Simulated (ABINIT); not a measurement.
**Zr2BAs: single point with PBE**

Zr2BAs:

```
Zr B As
1.0
     3.29503    0.00000    0.00000
     0.00000    3.29503    0.00000
     0.00000    0.00000    6.46356
Zr B As
2 1 1
Direct
  0.50000 0.50000 0.27581
  0.50000 0.50000 0.72419
  0.00000 0.00000 0.50000
  0.00000 0.00000 0.00000
```

The cell was built by a generator and needn't be a form met in nature.

```json
{
 "Program": "ABINIT 10.8.3 (patched build)",
 "Task": "single point",
 "Functional": "PBE",
 "Potentials or basis": "JTH PAW PBE v2.0 sp",
 "Cutoff": "463 eV",
 "k mesh": "6 × 6 × 3",
 "Occupations": "fermi-dirac, width 0.05 eV",
 "Spin": "spin-orbit coupling, no magnetisation"
}
```

The pressure is -6.7 GPa. The largest force is 0.236 eV/Å, the band gap on the k mesh is none (metal or under the smearing width) and the valence electrons inside the program's atomic spheres are Zr 9.02; B 1.48; As 2.71.

Forces in eV/Å, atoms in the order of the input:
```
Zr   0.000  0.000 -0.236
Zr   0.000  0.000  0.236
B    0.000  0.000  0.000
As   0.000  0.000  0.000
```

Stress tensor (GPa, compression positive):
```
-5.58  0.00  0.00
 0.00 -5.58  0.00
 0.00  0.00 -8.85
```

Levels at points of the mesh, in eV from the Fermi level:
| k point | band 28 | band 29 | band 30 | band 31 | band 32 | band 33 | band 34 | band 35 | band 36 | band 37 |
| --- | --- | --- | --- | --- | --- | --- | --- | --- | --- | --- |
| (0.00, 0.00, 0.00) | -1.03 | -0.92 | -0.92 | -0.55 | -0.55 | 1.09 | 1.09 | 1.30 | 1.30 | 1.33 |
| (0.50, 0.00, 0.00) | -1.02 | -0.90 | -0.90 | -0.56 | -0.56 | 0.04 | 0.04 | 1.34 | 1.34 | 1.61 |
| (0.50, 0.50, 0.00) | -2.46 | -2.37 | -2.37 | -1.28 | -1.28 | 1.45 | 1.45 | 1.52 | 1.52 | 2.71 |

Wall time 86 s on 1 thread of Intel(R) Xeon(R) Platinum 8488C (Sapphire Rapids), with other jobs on the host, peak memory 0.16 GiB.

Caveat: this set keeps more shells in the core, which shifts pressures and gaps.
